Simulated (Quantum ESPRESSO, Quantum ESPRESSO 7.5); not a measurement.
# RuAl(110), 4 layers against a metal electrode, stepped through the charge of the slab

Wanted: a table for RuAl(110), 4 layers against a metal electrode against the charge of the slab, and what can be fitted to it.

Program: Quantum ESPRESSO 7.5. Level of theory: plane-wave DFT, PBE, GBRV ultrasoft pseudopotentials. Results are calculated unless marked as measured.

The structure was built from a prototype and need not be the compound's stable phase.

## (1) Set-up

The structure is cubic, space group Pm-3m (No. 221). The conventional cell has a = 2.990 Å, b = 2.990 Å, c = 2.990 Å, α = 90.00°, β = 90.00°, γ = 90.00°. Ru has 8 Al at 2.59 Å nearest. Al has 8 Ru at 2.59 Å nearest. Farther neighbours are not listed.

Set-up: The slab is relaxed neutral, then held. ESM with bc3: vacuum below and a metal electrode about 6 Å above the top atoms. Cold smearing of 0.02 Ry. Charges are set per cell from the starting area. The slabs take the lattice constants of the bulk relaxed by the same program.

Members 2, 3, 4.5, 6, 7 and 8 took the same steps and show in the table alone.

## (2) Relaxing cell and ions of the reference

The bulk crystal is relaxed in cell and atoms; the members are built on its lattice constants.

Contents of ref.vc.in:

```
&control
  prefix = 'ref.vc'
  outdir = './out'
  pseudo_dir = './pseudo'
  nstep = 40
  forc_conv_thr = 0.0003
  calculation = 'vc-relax'
/
&system
  ibrav = 0
  nat = 4
  ntyp = 2
  ecutwfc = 50
  ecutrho = 250
  occupations = 'smearing'
  smearing = 'mv'
  degauss = 0.02
/
&electrons
  conv_thr = 1e-09
  mixing_beta = 0.4
  electron_maxstep = 120
/
&ions
/
&cell
  press_conv_thr = 0.3
/
ATOMIC_SPECIES
  Ru  101.0700  ru_pbe_v1.2.uspp.F.UPF
  Al  26.9815  al_pbe_v1.uspp.F.UPF
CELL_PARAMETERS angstrom
  2.99000000000000 0.00000000000000 0.00000000000000
  0.00000000000000 4.22849855149556 0.00000000000000
  0.00000000000000 0.00000000000000 4.22849855149556
ATOMIC_POSITIONS crystal
  Ru  0.000000000000 0.000000000000 0.000000000000
  Al  0.500000000000 0.500000000000 0.000000000000
  Ru  0.000000000000 0.500000000000 0.500000000000
  Al  0.500000000000 0.000000000000 0.500000000000
K_POINTS automatic
  14 10 10 0 0 0
```

The run is started by

```
$ OMP_NUM_THREADS=1 mpirun -n 4 pw.x -nk 4 -in ref.vc.in > ref.vc.out
```

The program printed:

```text
Program PWSCF v.7.5 starts
[citation notice left out]

     Parallel version (MPI & OpenMP), running on       4 processor cores
     Number of MPI processes:                 4
     Threads/MPI process:                     1

     MPI processes distributed on     1 nodes
[...]
Current dimensions of program PWSCF are:
     Max number of different atomic species (ntypx) = 10
     Max number of k-points (npk) =  40000
     Max angular momentum in pseudopotentials (lmaxx) =  4
     Found identity + (  0.0000 -0.5000 -0.5000) symmetry
     This is a supercell, fractional translations are disabled
     Message from routine setup:
     using ibrav=0 with symmetry is DISCOURAGED, use correct ibrav instead

     K-points division:     npool     =       4
     Subspace diagonalization in iterative solution of the eigenvalue problem:
     a serial algorithm will be used

     G-vector sticks info
     --------------------
     sticks:   dense  smooth     PW     G-vecs:    dense   smooth      PW
     Sum         901     715    225                24085    17205    2911

     Using Slab Decomposition

     bravais-lattice index     =            0
     lattice parameter (alat)  =       5.6503  a.u.
     unit-cell volume          =     360.7781 (a.u.)^3
     number of atoms/cell      =            4
     number of atomic types    =            2
     number of electrons       =        38.00
     number of Kohn-Sham states=           23
     kinetic-energy cutoff     =      50.0000  Ry
     charge density cutoff     =     250.0000  Ry
     scf convergence threshold =      1.0E-09
     mixing beta               =       0.4000
     number of iterations used =            8  plain     mixing
     energy convergence thresh.=      1.0E-04
     force convergence thresh. =      3.0E-04
     press convergence thresh. =      3.0E-01
     Exchange-correlation= SLA  PW   PBE  PBE
                           (   1   4   3   4   0   0   0)
     nstep                     =           40

     celldm(1)=   5.650281  celldm(2)=   0.000000  celldm(3)=   0.000000
     celldm(4)=   0.000000  celldm(5)=   0.000000  celldm(6)=   0.000000

     crystal axes: (cart. coord. in units of alat)
               a(1) = (   1.000000   0.000000   0.000000 )
               a(2) = (   0.000000   1.414214   0.000000 )
               a(3) = (   0.000000   0.000000   1.414214 )

     reciprocal axes: (cart. coord. in units 2 pi/alat)
               b(1) = (  1.000000  0.000000  0.000000 )
               b(2) = (  0.000000  0.707107  0.000000 )
               b(3) = (  0.000000  0.000000  0.707107 )

     PseudoPot. # 1 for Ru read from file:
     ./pseudo/ru_pbe_v1.2.uspp.F.UPF
     Pseudo is Ultrasoft + core correction, Zval = 16.0
     Generated by new atomic code, or converted to UPF format
     Using radial grid of  967 points,  6 beta functions with:
                l(1) =   0
                l(2) =   0
                l(3) =   1
                l(4) =   1
                l(5) =   2
                l(6) =   2
     Q(r) pseudized with  8 coefficients,  rinner =    1.300   1.300   1.300
                                                       1.300   1.300

     PseudoPot. # 2 for Al read from file:
     ./pseudo/al_pbe_v1.uspp.F.UPF
     Pseudo is Ultrasoft + core correction, Zval =  3.0
     Generated by new atomic code, or converted to UPF format
     Using radial grid of  893 points,  3 beta functions with:
                l(1) =   0
                l(2) =   1
                l(3) =   2
     Q(r) pseudized with  8 coefficients,  rinner =    0.900   0.900   0.900
                                                       0.900   0.900

     atomic species   valence    mass     pseudopotential
     Ru               16.00   101.07000     Ru( 1.00)
     Al                3.00    26.98150     Al( 1.00)

     16 Sym. Ops., with inversion, found

   Cartesian axes

     site n.     atom                  positions (alat units)
         1        Ru     tau(   1) = (   0.0000000   0.0000000   0.0000000  )
         2        Al     tau(   2) = (   0.5000000   0.7071068   0.0000000  )
         3        Ru     tau(   3) = (   0.0000000   0.7071068   0.7071068  )
         4        Al     tau(   4) = (   0.5000000   0.0000000   0.7071068  )

     number of k points=   168  Marzari-Vanderbilt smearing, width (Ry)=  0.0200

     Number of k-points >= 100: set verbosity='high' to print them.

     Dense  grid:    24085 G-vectors     FFT dimensions: (  30,  45,  45)

     Smooth grid:    17205 G-vectors     FFT dimensions: (  25,  36,  36)

     Estimated max dynamical RAM per process >      72.83 MB

     Estimated total dynamical RAM >     273.69 MB

     Initial potential from superposition of free atoms

     starting charge      35.9950, renormalised to      38.0000

     negative rho (up, down):  1.544E-01 0.000E+00
     Starting wfcs are   34 randomized atomic wfcs

     total cpu time spent up to now is        3.1 secs

     per-process dynamical memory:    60.8 Mb

     Self-consistent Calculation

     iteration #  1     ecut=    50.00 Ry     beta= 0.40
     Davidson diagonalization with overlap
     ethr =  1.00E-02,  avg # of iterations =  2.4

     negative rho (up, down):  1.545E-01 0.000E+00

     total cpu time spent up to now is        5.6 secs

     total energy              =    -400.85621200 Ry
     estimated scf accuracy    <       4.20098866 Ry

     iteration #  2     ecut=    50.00 Ry     beta= 0.40
[...]
negative rho (up, down):  1.527E-01 0.000E+00

[...]
total energy              =    -401.97008833 Ry
     estimated scf accuracy    <       0.90170965 Ry

     iteration #  3     ecut=    50.00 Ry     beta= 0.40
[...]
negative rho (up, down):  1.511E-01 0.000E+00

[...]
total energy              =    -402.11357592 Ry
     estimated scf accuracy    <       0.01880268 Ry

     iteration #  4     ecut=    50.00 Ry     beta= 0.40
[...]
negative rho (up, down):  1.515E-01 0.000E+00

[...]
total energy              =    -402.11652194 Ry
     estimated scf accuracy    <       0.00326608 Ry

     iteration #  5     ecut=    50.00 Ry     beta= 0.40
[...]
negative rho (up, down):  1.515E-01 0.000E+00

[...]
total energy              =    -402.11692252 Ry
     estimated scf accuracy    <       0.00160931 Ry

     iteration #  6     ecut=    50.00 Ry     beta= 0.40
[...]
Gradient error          =      0.0E+00 Ry/Bohr
     Cell gradient error     =      2.2E+00 kbar

     number of scf cycles    =   2
     number of bfgs steps    =   1

     enthalpy           old  =    -402.1169665962 Ry
     enthalpy           new  =    -402.1174196339 Ry

     CASE: enthalpy          _new < enthalpy          _old

     new trust radius        =       0.0013156112 bohr
     new conv_thr            =            1.0E-11 Ry

     new unit-cell volume =    365.61151 a.u.^3 (    54.17804 Ang^3 )
     density =      7.84947 g/cm^3

CELL_PARAMETERS (angstrom)
   3.003824297   0.000000000   0.000000000
   0.000000000   4.246922769   0.000000000
   0.000000000   0.000000000   4.246922769

ATOMIC_POSITIONS (crystal)
Ru               0.0000000000        0.0000000000        0.0000000000
Al               0.5000000000        0.5000000000        0.0000000000
Ru               0.0000000000        0.5000000000        0.5000000000
Al               0.5000000000        0.0000000000        0.5000000000

[...]
NEW-OLD atomic charge density approx. for the potential
     New effective cutoffs (rho, wfc):  247.63   49.56

     negative rho (up, down):  1.501E-01 0.000E+00

     total cpu time spent up to now is       58.1 secs

     per-process dynamical memory:    85.2 Mb

     Self-consistent Calculation

     iteration #  1     ecut=    50.00 Ry     beta= 0.40
     Davidson diagonalization with overlap
     ethr =  1.00E-06,  avg # of iterations =  2.0

     Threshold (ethr) on eigenvalues was too large:
     Diagonalizing with lowered threshold

     Davidson diagonalization with overlap
     ethr =  6.84E-10,  avg # of iterations =  4.0

     negative rho (up, down):  1.501E-01 0.000E+00

     total cpu time spent up to now is       64.1 secs

     total energy              =    -402.11742168 Ry
     estimated scf accuracy    <       0.00000060 Ry

[...]
iteration #  8     ecut=    50.00 Ry     beta= 0.40
[...]
negative rho (up, down):  1.501E-01 0.000E+00

[...]
End of self-consistent calculation

     Number of k-points >= 100: set verbosity='high' to print the bands.

     the Fermi energy is    15.9875 ev

!    total energy              =    -402.11742186 Ry
     estimated scf accuracy    <          4.5E-12 Ry
     smearing contrib. (-TS)   =       0.00139791 Ry
     internal energy E=F+TS    =    -402.11881977 Ry

     The total energy is F=E-TS. E is the sum of the following terms:
     one-electron contribution =    -140.30710253 Ry
     hartree contribution      =      91.11986652 Ry
     xc contribution           =     -60.83960801 Ry
     ewald contribution        =    -292.09197576 Ry

     convergence has been achieved in   8 iterations

     negative rho (up, down):  1.501E-01 0.000E+00

     Forces acting on atoms (cartesian axes, Ry/au):

     atom    1 type  1   force =     0.00000000    0.00000000    0.00000000
     atom    2 type  2   force =     0.00000000    0.00000000    0.00000000
     atom    3 type  1   force =     0.00000000    0.00000000    0.00000000
     atom    4 type  2   force =     0.00000000    0.00000000    0.00000000

     Total force =     0.000000     Total SCF correction =     0.000000

     Computing stress (Cartesian axis) and pressure

     negative rho (up, down):  1.501E-01 0.000E+00
          total   stress  (Ry/bohr**3)                   (kbar)     P=        0.02
   0.00000223   0.00000000   0.00000000            0.33        0.00        0.00
   0.00000000  -0.00000090   0.00000000            0.00       -0.13        0.00
   0.00000000   0.00000000  -0.00000090            0.00        0.00       -0.13

     Energy error            =      2.2E-06 Ry
     Gradient error          =      0.0E+00 Ry/Bohr
     Cell gradient error     =      3.3E-01 kbar

     number of scf cycles    =   3
     number of bfgs steps    =   2

     enthalpy           old  =    -402.1174196339 Ry
     enthalpy           new  =    -402.1174218576 Ry

     CASE: enthalpy          _new < enthalpy          _old

     new trust radius        =       0.0002035091 bohr
     new conv_thr            =            1.0E-11 Ry

     new unit-cell volume =    365.61105 a.u.^3 (    54.17797 Ang^3 )
     density =      7.84948 g/cm^3

CELL_PARAMETERS (angstrom)
   3.003984149   0.000000000   0.000000000
   0.000000000   4.246807130   0.000000000
   0.000000000   0.000000000   4.246807130

ATOMIC_POSITIONS (crystal)
Ru               0.0000000000        0.0000000000        0.0000000000
Al               0.5000000000        0.5000000000        0.0000000000
Ru               0.0000000000        0.5000000000        0.5000000000
Al               0.5000000000        0.0000000000        0.5000000000

[...]
NEW-OLD atomic charge density approx. for the potential
     New effective cutoffs (rho, wfc):  247.64   49.57

     negative rho (up, down):  1.501E-01 0.000E+00

     total cpu time spent up to now is       81.7 secs

     per-process dynamical memory:    85.2 Mb

[...]
!    total energy              =    -402.11742191 Ry
[...]
Total force =     0.000000     Total SCF correction =     0.000000
[...]
Self-consistent Calculation

     iteration #  1     ecut=    50.00 Ry     beta= 0.40
     Davidson diagonalization with overlap
     c_bands:  1 eigenvalues not converged
     c_bands:  1 eigenvalues not converged
     c_bands:  1 eigenvalues not converged
     c_bands:  1 eigenvalues not converged
     ethr =  1.00E-06,  avg # of iterations = 13.4

     negative rho (up, down):  1.558E-01 0.000E+00

     total cpu time spent up to now is      107.9 secs

     total energy              =    -400.60693315 Ry
     estimated scf accuracy    <       4.67196526 Ry

[...]
iteration # 15     ecut=    50.00 Ry     beta= 0.40
[...]
negative rho (up, down):  1.501E-01 0.000E+00

[...]
End of self-consistent calculation

     Number of k-points >= 100: set verbosity='high' to print the bands.

     the Fermi energy is    15.9875 ev

!    total energy              =    -402.11742948 Ry
     estimated scf accuracy    <          3.8E-12 Ry
     smearing contrib. (-TS)   =       0.00139800 Ry
     internal energy E=F+TS    =    -402.11882747 Ry

     The total energy is F=E-TS. E is the sum of the following terms:
     one-electron contribution =    -140.30693380 Ry
     hartree contribution      =      91.11982091 Ry
     xc contribution           =     -60.83962064 Ry
     ewald contribution        =    -292.09209394 Ry

     convergence has been achieved in  15 iterations

     negative rho (up, down):  1.501E-01 0.000E+00

     Forces acting on atoms (cartesian axes, Ry/au):

     atom    1 type  1   force =     0.00000000    0.00000000    0.00000000
     atom    2 type  2   force =     0.00000000    0.00000000    0.00000000
     atom    3 type  1   force =     0.00000000    0.00000000    0.00000000
     atom    4 type  2   force =     0.00000000    0.00000000    0.00000000

     Total force =     0.000000     Total SCF correction =     0.000000

     Computing stress (Cartesian axis) and pressure

     negative rho (up, down):  1.501E-01 0.000E+00
          total   stress  (Ry/bohr**3)                   (kbar)     P=        0.04
   0.00000178   0.00000000   0.00000000            0.26        0.00        0.00
   0.00000000  -0.00000044   0.00000000            0.00       -0.06        0.00
   0.00000000   0.00000000  -0.00000044            0.00        0.00       -0.06

[...]
=------------------------------------------------------------------------------=
   JOB DONE.
=------------------------------------------------------------------------------=
```

Wall time 2.4 min (4 MPI ranks of Intel Xeon Platinum 8488C (Sapphire Rapids), shared host); peak memory 0.48 GiB; 9.5 min of CPU time.

Relaxation path:

```csv
step,energy less that of the first step (eV),largest force (eV/Å),volume (Å³)
1,0.0000,0.0000,53.46
2,-0.0062,0.0000,54.23
3,-0.0062,0.0000,54.18
4,-0.0062,0.0000,54.18
5,-0.0063,0.0000,54.18
```

```csv
cell as run,before,after,change
a (Å),2.990,3.004,+0.5 %
b (Å),4.228,4.247,+0.4 %
c (Å),4.228,4.247,+0.4 %
volume (Å³/atom),13.37,13.54,+1.3 %
```

The relaxed structure:

```xyz
4
Lattice="3.0040 0.0000 0.0000 0.0000 4.2468 0.0000 0.0000 0.0000 4.2468" Properties=species:S:1:pos:R:3 pbc="T T T"
Ru    0.0000    0.0000    0.0000
Al    1.5020    2.1234    0.0000
Ru    0.0000    2.1234    2.1234
Al    1.5020    0.0000    2.1234
```

 The last row is no step: it is a fresh SCF in the final cell with a new plane-wave basis, -0 meV from the row before.

This step gave:

- free energy: -5471.0863 eV
- Fermi energy: 15.99 eV

(Part 1 of 4 ends here.)

[Logs are printed without paths, hosts, clocks, repeated set-up lines and the standing remarks that a program may print on its own settings, such as how far it seeks lower states.]

[Hosts, paths, dates, database ids (printed as entryN), source tags and the programs' standing remarks are cut or masked in the printed files.]

[Maps of the electrostatic potential energy from the unnamed code leave out the sawtooth potential of an applied field or a dipole correction, so their vacuum need not be flat; planar profiles and work functions include it.]
